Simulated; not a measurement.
Computed with an electronic-structure code, DFT PBE, scalar-relativistic, plane waves, PAW. All cells share a 420 eV cutoff and Γ-centred k meshes spaced at most about 0.3 Å⁻¹ (about 0.25 or finer for metals, 2π included). Cells run with spin keep no moment; the others have no spin polarisation.

These are static total energies at zero pressure.

Task: Order these relaxed structures of GeIrPt6 by energy, lowest first, with the energy over the lowest of them.
A.

```
CELL_PARAMETERS angstrom
3.97830 0.00000 0.00000
0.00000 3.97830 0.00000
0.00000 0.00000 7.82338
ATOMIC_POSITIONS crystal
Ge 0.00000 0.00000 0.00000
Ir 0.00000 0.00000 0.50000
Pt 0.50000 0.50000 0.00000
Pt 0.50000 0.50000 0.50000
Pt 0.00000 0.50000 0.75171
Pt 0.50000 0.00000 0.75171
Pt 0.00000 0.50000 0.24829
Pt 0.50000 0.00000 0.24829
```

B.

```
CELL_PARAMETERS angstrom
3.93214 0.00000 0.00000
0.00000 3.93214 0.00000
0.00000 0.00000 8.00095
ATOMIC_POSITIONS crystal
Ge 0.50000 0.50000 0.50000
Ir 0.00000 0.00000 0.00000
Pt 0.50000 0.50000 0.00000
Pt 0.00000 0.00000 0.50000
Pt 0.00000 0.50000 0.24985
Pt 0.50000 0.00000 0.75015
Pt 0.50000 0.00000 0.24985
Pt 0.00000 0.50000 0.75015
```

C.

```
CELL_PARAMETERS angstrom
5.53917 0.00000 0.00000
-2.76959 4.79706 0.00000
0.00000 0.00000 4.68832
ATOMIC_POSITIONS crystal
Ge 0.66667 0.33333 0.00000
Ir 0.33333 0.66667 0.50000
Pt 0.33169 0.16584 0.50000
Pt 0.83416 0.16584 0.50000
Pt 0.83416 0.66831 0.50000
Pt 0.66129 0.83064 0.00000
Pt 0.16936 0.83064 0.00000
Pt 0.16936 0.33871 0.00000
```

Result: B (0 meV/atom), C (11 meV/atom), A (27 meV/atom). Forms: B P4/mmm; C P-6m2; A P4/mmm. Counting Ir or Pt atoms around Ge (for each partner element, those within 1.25 times its shortest distance or 1.15 times the sum of covalent radii, where it is the nearest in units of that sum or under 1.3): B has Ge 12; C has Ge 12; A has Ge 12. All come from invented guesses. The lowest form computed isn't among them: it has space group Fm-3m (No. 225), 15.5 Å³/atom and lies 63 meV/atom below the best shown.

For metals, differences of a few meV/atom aren't resolved. Spin–orbit coupling, which can matter for Ir and Pt, is left out. Cells relaxed within their symmetry can be saddle points. Some structure types and database cells were kept out of the candidates from the start, so a known form may be missing.
